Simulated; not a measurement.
A plane-wave run on MnS

The input, for the program (plane waves, PAW):

```yaml
crystal:
  lattice:
    - [0.0, 2.83948448, 2.83948448]
    - [2.83948448, 0.0, 2.83948448]
    - [2.83948448, 2.83948448, 0.0]
  atoms:
    - { symbol: Mn, position: [0.0, 0.0, 0.0], spin: 5.0 }
    - { symbol: S, position: [0.25, 0.25, 0.25] }
kpoints:
  mp_grid: { grid: [7, 7, 7], shift: [0, 0, 0] }
  band_path:
    path:
      - [0.0, 0.0, 0.0]
      - [-0.5, -0.5, 0.0]
      - [-0.375, -0.375, 0.25]
      - [-0.375, 0.0, 0.375]
      - [0.0, 0.0, 0.0]
      - [0.0, 0.0, 0.5]
      - [-0.5, -0.25, 0.25]
      - [-0.5, -0.5, 0.0]
    npoints: 20
magnetization:
  spin_polarized: true
scf:
  occupations: { method: gaussian, width: 0.0559 }
  lower_state_search: "off"
  max_iter: 200
hamiltonian:
  pseudopotentials: { kind: paw }
  xc: pbe
  hubbard:
    projectors: all-electron-ortho-atomic
    sites: [{ species: Mn, l: d, u_eff: 1.83 }]
basis:
  ecutwfc: 420
  fft_grid_basis: typed
output:
  forces: true
  stress: true
  eigenvalues: true
  bader: true
  populations: true
  elf: true
  write_potential: true
  volumetric_format: npy
  dos:
    e_range: [-12, 8]
    de: 0.05
    projected: { site_lists: { Mn: [Mn], S: [S] } }
checkpoint:
  read: saved_state
```

Command:

```sh
dft run input.yaml --threads 1 --pin off --max-ram 2560MiB --backend cpu --events-out ev --progress --plain --runs-dir out
```

The run starts from an earlier solution of this cell. Magnetic state (reached from a saved solution, and it need not be the lowest): Mn1 up.

Output (shortened):

```
SCF iter   1: F=—  Δρ=1.45e-3  dr2=1.70e-4  dr2_m=4.70e-4  M=5.000 μB ∫|m|=5.000 μB
SCF iter   2: F=—  Δρ=1.01e-3  dr2=4.95e-5  dr2_m=2.32e-4  M=5.000 μB ∫|m|=5.000 μB
SCF iter   3: F=—  Δρ=6.50e-4  dr2=1.35e-5  dr2_m=1.14e-4  M=5.000 μB ∫|m|=5.000 μB
SCF iter   4: F=—  Δρ=3.76e-4  dr2=2.90e-7  dr2_m=5.80e-5  M=5.000 μB ∫|m|=5.000 μB
SCF iter   5: F=—  Δρ=1.89e-5  dr2=1.95e-7  dr2_m=7.95e-8  M=5.000 μB ∫|m|=5.000 μB
SCF iter   6: F=-4801.5190 eV  Δρ=1.07e-5  dr2=5.98e-8  dr2_m=5.61e-9  M=5.000 μB ∫|m|=5.000 μB
Magnetization: 5.0000 μB (13.0000 up, 8.0000 down)
Absolute magnetization: 5.0000 μB (∫|ρ↑−ρ↓|, with the PAW one-centre terms)
Spin contamination: 0.0124 ħ² per cell (⟨S²⟩ above its minimum at these occupations)
Per-site moments (μB) at R_I (Å): [(4.3203, 1.0144), (0.0862, 1.0144)]
Free energy (F): -4801.5190 eV
Harris-Foulkes:  -4801.5190 eV  (|F-HF|=9.09e-7)
Internal energy: -4801.5190 eV  (E = F + TS)
E sigma→0 (E₀):  -4801.5190 eV
Fermi energy:    7.2458 eV
--- Per-component energies (eV) ---
  E_band       = -371.6138
  E_kinetic    = 403.9940
  E_local      = -2833.1945  (includes V_loc(G=0)·N_el)
  E_nonlocal   = 280.4502
  E_hartree    = 1161.2071
  E_xc         = -207.5825
  E_vxc        = -228.5516  (∫ρ·V_xc dr)
  E_hubbard    = 0.2974  (on-site DFT+U / exact-exchange correction)
  E_vhub       = -4.2397  (the Hubbard potential's part of the band-sum identity)
  E_paw        = -1906.5680  (= ΣΔE_a)
  E_vpaw       = -312.4887  (= ΣTr[D̂ρ^β])
  E_aug_tail   =  0.0000  (compensation charges beyond the density's cutoff)
  E_ewald      = -1700.1227
  E_smearing   =  0.0000  (= −TS)
--- Stress (GPa, compression-positive) ---
        0.6216       0.0000       0.0000
        0.0000       0.6216       0.0000
        0.0000       0.0000       0.6216
  P = ⅓ Tr σ = 0.6216 GPa (6.216 kbar)
--- Bader charges: 2 sites ---
  site symbol  charge [e]  shift [e]    m [muB]
     0     Mn      1.1942     0.0010     4.6704
     1      S     -1.1942     0.0010     0.3296
```

Origin: a known structure type with other elements, at an estimated volume, so it need not be a known compound.

Cost: 28 s on 1 thread of AMD EPYC 7R43 64-Core Processor (Zen 3), on a shared host, peak memory 0.46 GiB (start from a saved density).
